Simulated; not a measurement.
# Run, BaYF6

Input file of the program:

```yaml
crystal:
  lattice:
    - [4.065802, 5.765361, -0.077961]
    - [4.024078, -5.737142, -0.272922]
    - [0.251753, -0.094605, -5.621808]
  atoms:
    - { symbol: Ba, position: [0.25094, 0.765368, 0.575616] }
    - { symbol: Ba, position: [0.730958, 0.22944, 0.455183] }
    - { symbol: "Y", position: [0.24168, 0.259983, 0.001387] }
    - { symbol: "Y", position: [0.751063, 0.741345, 0.022846] }
    - { symbol: F, position: [0.427744, 0.576431, 0.857711] }
    - { symbol: F, position: [0.063736, 0.944697, 0.866893] }
    - { symbol: F, position: [0.572554, 0.446806, 0.196423] }
    - { symbol: F, position: [0.913118, 0.086482, 0.155779] }
    - { symbol: F, position: [0.687626, 0.937393, 0.766599] }
    - { symbol: F, position: [0.805751, 0.589275, 0.779893] }
    - { symbol: F, position: [0.947506, 0.655827, 0.28218] }
    - { symbol: F, position: [0.572425, 0.803259, 0.253198] }
    - { symbol: F, position: [0.333699, 0.078033, 0.265627] }
    - { symbol: F, position: [0.17941, 0.439655, 0.236468] }
    - { symbol: F, position: [0.055017, 0.320696, 0.733494] }
    - { symbol: F, position: [0.399209, 0.161963, 0.731763] }
kpoints:
  mp_grid: { grid: [3, 3, 3], shift: [0.0, 0.0, 0.5] }
magnetization:
  spin_polarized: false
scf:
  occupations: { method: fermi_dirac }
  lower_state_search: "off"
  max_iter: 200
hamiltonian:
  pseudopotentials: { kind: paw }
  xc: r2scan
basis:
  ecutwfc: 500
  fft_grid_basis: typed
output:
  forces: true
  stress: true
  eigenvalues: true
  populations: true
  elf: true
  write_potential: true
  volumetric_format: npy
  dos:
    e_range: [-12, 8]
    de: 0.05
    projected: { site_lists: { Ba: [Ba], F: [F], "Y": ["Y"] } }
checkpoint:
  read: saved_state
```

The saved state is an earlier solution for the same cell, perhaps on another mesh. 

Output (shortened):

```
Pseudopotentials: kind: paw
Pseudopotential: Ba, paw, valence charge 10, recommended cutoff 500 eV (meta_gga), Ba.paw
Pseudopotential: Y, paw, valence charge 11, recommended cutoff 500 eV (meta_gga), Y.paw
Pseudopotential: F, paw, valence charge 7, recommended cutoff 500 eV (meta_gga), F.paw
Functional definition: r2SCAN
  exchange = r2scan_x(k0 = k0, k1 = k1, a1 = a1)
  correlation = r2scan_c
Crystal: 16 atoms, lattice volume = 260.978 Å³
Basis set: ecut = 500 eV, 6611 PW (Γ), exchange–correlation on 216×216×180 points (64 copies of the dense FFT grid, shifted against one another)
Bands: 79, of which v1, the nominal top of the filled ones, is band 63 counted from 1 (62 counted from 0)
Symmetry: 1 space group operations
Space group: P1 (ITA 1), of the structure as read, at distance tolerance 6.4e-5 Å
k-points: 14 of 27 (time reversal used)
Initial density: read from a saved state, or passed on in memory by an earlier SCF of this step, an earlier step, the calling program or the single point that the run made first
Functional: x = r2scan, c = r2scan; τ floored in thin density (d = 2e-4 eV/Å³)
Free energy (F): -29388.0282 eV
Harris-Foulkes:  -29388.0282 eV  (|F-HF|=5.13e-8)
Internal energy: -29387.4942 eV  (E = F + TS)
E sigma→0 (E₀):  -29387.7612 eV
Entropy (-TS):   -0.5340 eV (-33.375 meV/atom)
Fermi energy:    1.7674 eV
--- Forces (eV/Å), atoms counted from 1 ---
  atom   1  Ba    -0.5688     0.0453     0.1626
  atom   2  Ba     0.7519    -0.1497    -0.0834
  atom   3  Y     -0.5088     0.8669     0.4148
  atom   4  Y      2.1715    -0.2092    -1.3928
  atom   5  F      0.0020    -0.1940     0.3374
  atom   6  F      0.0539     0.4959     0.1032
  atom   7  F     -1.0203     0.4384    -0.2420
  atom   8  F      0.1089     0.1606    -0.1864
  atom   9  F      0.0929    -1.2935     1.1709
  atom  10  F     -1.1617     3.3279     3.5176
  atom  11  F      0.0964     0.2618    -0.3932
  atom  12  F     -0.8514    -3.0058    -2.7553
  atom  13  F     -0.2526     0.7016    -0.4115
  atom  14  F      0.4526    -1.4550    -1.4808
  atom  15  F      0.1265    -0.8467     0.6710
  atom  16  F      0.5070     0.8557     0.5678
--- Stress (GPa, compression-positive) ---
        2.3846      -1.1533       2.0023
       -1.1533       8.5944       3.2609
        2.0023       3.2609       8.3081
  P = ⅓ Tr σ = 6.4290 GPa (64.290 kbar)
--- Löwdin populations: 16 sites ---
  site symbol       q [e]
     0     Ba      8.1542
     1     Ba      8.1482
     2      Y      9.5998
     3      Y      9.6956
     4      F      7.4928
     5      F      7.4491
     6      F      7.4750
     7      F      7.4902
     8      F      7.5284
     9      F      7.4355
    10      F      7.5267
    11      F      7.4634
    12      F      7.5621
    13      F      7.4297
    14      F      7.5216
    15      F      7.5348
  spilling = 0.0039 (of n_electrons = 126.0000)
```

Origin: a cell with some sites substituted, so it need not be a known compound. Caveats: many states at the Fermi level without spin polarisation, so a magnetic state may lie lower; the k mesh is coarse if the cell is a metal; atoms or cell far from equilibrium.

The run behind this (16 atoms in its input) took 1.7 min of wall time on 2 threads (processor not recorded). The program was a development build.
